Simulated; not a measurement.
A relaxed cell of ScTaO₂ is given with its symmetry left out. The cell was found from a structure generator's guess, not taken from experiment.

The calculation used an electronic-structure code, DFT PBE, scalar-relativistic, plane waves, PAW. Cutoff 420 eV, Γ-centred mesh, Gaussian smearing, no spin polarisation.

```xyz
4
Lattice="2.8867 0.0000 0.0000 -1.4433 2.4999 0.0000 0.0000 0.0000 6.1414" Properties=species:S:1:pos:R:3 pbc="T T T"
Sc    0.0000    0.0000    0.0000
Ta    0.0000    0.0000    3.0707
O     0.0000    1.6666    4.6349
O     1.4433    0.8333    1.5065
```

Energies over the elements count from the elements' standard structures at the same level (O₂ as a molecule), with no fitted energy shifts.

(1) Find its symmetry and describe it.

(2) How far does it lie from the elements in energy?

(3) Is it a metal?

Results:

(1) P-3m1 (No. 164). Conventional cell: a = 2.887 Å, c = 6.141 Å. Around Sc lie 6 O at 2.25 Å, 6 Sc at 2.89 Å and 2 Ta at 3.07 Å; Ta has 6 O at 2.29 Å, 6 Ta at 2.89 Å and 2 Sc at 3.07 Å; around O lie 3 Sc at 2.25 Å and 3 Ta at 2.29 Å.

(2) −2.01 eV/atom.

(3) Yes, bands cross the Fermi level on the 18×18×8 mesh.

The last run used an 18×18×8 mesh (in the run's order of axes) for its 4-atom cell and Gaussian smearing of 0.10 eV. Spin–orbit coupling, which can matter for Ta, is left out. Symmetry constrained the relaxation, so the result can be a saddle point. Another cell of ScTaO2 relaxed alike, in Pmmm, lies 124 meV/atom lower, so this cell isn't the stable form at this level.

Wall time of the runs with 4 atoms in the input, where recorded: PBE single point (3 runs), 1.8 to 7.5 s each; PBE cell relaxation (3 runs), 34 s to 2.8 min each. They ran on one thread of Arm Neoverse V2. Launch command: `dft run input.yaml --threads 1 --pin off --max-ram 2560MiB --backend cpu --events-out ev --progress --plain --runs-dir out`. The times give a sense of scale, and aren't a controlled comparison. The hosts were shared, and the program was a development build.
